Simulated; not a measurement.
Calculated quadrupolar parameters for ZrN under strain

The cell is an entry of the Crystallography Open Database (COD), relaxed with PBE at fixed cell and then changed (z compressed by 3 %, ions relaxed).

```yaml
crystal:
  lattice:
    - [0.00000, 2.28423, 2.21571]
    - [2.28423, 0.00000, 2.21571]
    - [2.28423, 2.28423, 0.00000]
  atoms:
    - { symbol: Zr, position: [0.00000, 0.00000, 0.00000] }
    - { symbol: N, position: [0.50000, 0.50000, 0.50000] }
```

Sites (sets of like atoms) are named by element and the number of their first atom in this list.

The numbers come from a DFT calculation (PBE, plane waves and PAW, scalar-relativistic, 420 eV cutoff, Γ-centred 18×18×18 k-points, Fermi–Dirac smearing 0.05 eV).

C_Q = eQV_zz/h, which is 24.18 MHz for Q = 1 b and V_zz = 10²¹ V/m²; η = (V_xx − V_yy)/V_zz. Directions are in the Cartesian axes of the cell vectors above, for the atom listed; none is given where the gradient is under 0.02 or η is above 0.95.

**Question.** Which values are expected at the nuclei?

**Answer.** 

```json
{"site": "Zr", "first atom": "1", "first shell": "6 N at 2.22–2.28 Å", "V_zz (10²¹ V/m²)": "-5.88", "η": "0.00", "direction of V_zz (x, y, z)": "0.00 0.00 1.00"}
{"site": "N", "first atom": "2", "first shell": "6 Zr at 2.22–2.28 Å", "V_zz (10²¹ V/m²)": "-1.06", "η": "0.00", "direction of V_zz (x, y, z)": "0.00 0.00 1.00"}
```

An axis of threefold or higher order runs through Zr and N, so V_zz lies along it and η is zero.

The run finds no gap above 0.1 eV (a metal, or nearly one), so the gradients can move by 10 % or more with the k-mesh. Without spin–orbit coupling (the program notes it for Zr) the gradients can shift by some per cent, and by up to a factor of two, as the program warns. At this changed cell the PBE pressure is 14 GPa.

The run behind this (2 atoms in its input) took 9.2 s (wall time) on one thread of Intel Xeon Platinum 8488C (Sapphire Rapids), with a peak memory of 0.56 GiB. Launch command: `dft run input.yaml --threads 1 --pin off --max-ram 3072MiB --backend cpu --events-out ev --progress --plain --runs-dir out`. The host was shared, so the time is rough. The program was a development build.
